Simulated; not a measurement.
What a trial cell of TaI3 relaxes into

Level of theory: DFT PBE, scalar-relativistic, plane waves, PAW. Cutoff 420 eV, Γ-centred k mesh, Gaussian smearing, no spin polarisation in the final step.

TaI3 was placed on the BiF3 (D0_3) structure type (Fm-3m, No. 225), with Ta in place of Bi, I in place of F, at a guessed volume.

```xyz
4
Lattice="0.0000 4.3508 4.3508 4.3508 0.0000 4.3508 4.3508 4.3508 0.0000" Properties=species:S:1:pos:R:3 pbc="T T T"
Ta    0.0000    0.0000    0.0000
I     4.3508    4.3508    4.3508
I     2.1754    2.1754    2.1754
I     6.5262    6.5262    6.5262
```

Cell and atoms relax at zero pressure; the relaxation can't lower the symmetry of the start. After a coarse first stage the cell is made exact in the group found at 0.06 Å.

Formation energies are uncorrected and refer to the elements' standard structures at the same level.

Question: What does it relax into?

Answer: It keeps Fm-3m (No. 225). The result has the BiF3 (D0_3) structure. Conventional cell: a = 7.552 Å. Around Ta lie 8 I at 3.27 Å and 6 I at 3.78 Å; I on Wyckoff site b (1 atom of the primitive cell) is coordinated by 8 I at 3.27 Å and 6 Ta at 3.78 Å; I on Wyckoff site c (2 atoms of the primitive cell) has 4 I at 3.27 Å, 4 Ta at 3.27 Å and 6 I at 3.78 Å.

```cif
data_structure
_symmetry_space_group_name_H-M 'Fm-3m'
_symmetry_Int_Tables_number 225
_cell_length_a 7.5515
_cell_length_b 7.5515
_cell_length_c 7.5515
_cell_angle_alpha 90.000
_cell_angle_beta 90.000
_cell_angle_gamma 90.000
_cell_volume 430.63
loop_
_atom_site_label
_atom_site_type_symbol
_atom_site_symmetry_multiplicity
_atom_site_Wyckoff_symbol
_atom_site_fract_x
_atom_site_fract_y
_atom_site_fract_z
_atom_site_occupancy
Ta1 Ta 4 a 0.00000 0.00000 0.00000 1
I1 I 4 b 0.50000 0.00000 0.00000 1
I2 I 8 c 0.25000 0.75000 0.75000 1
```

Question: What are its volume, energy, density and gap?

Answer: The volume per atom is 26.91 Å³ and the density is 8.66 g/cm³. The energy over the elements is 0.95 eV/atom and the gap on the 10×10×10 mesh is 0 eV (a metal).

The final run used a 10×10×10 mesh on its 4-atom cell and 0.10 eV smearing. The k mesh leaves about 4 meV/atom of noise in metals. Spin–orbit coupling is left out. Symmetry constrained the relaxation, so the result can be a saddle point.

Cost: 3 runs of about 1.3 core-minutes in all, on Arm Neoverse V1 (shared hosts).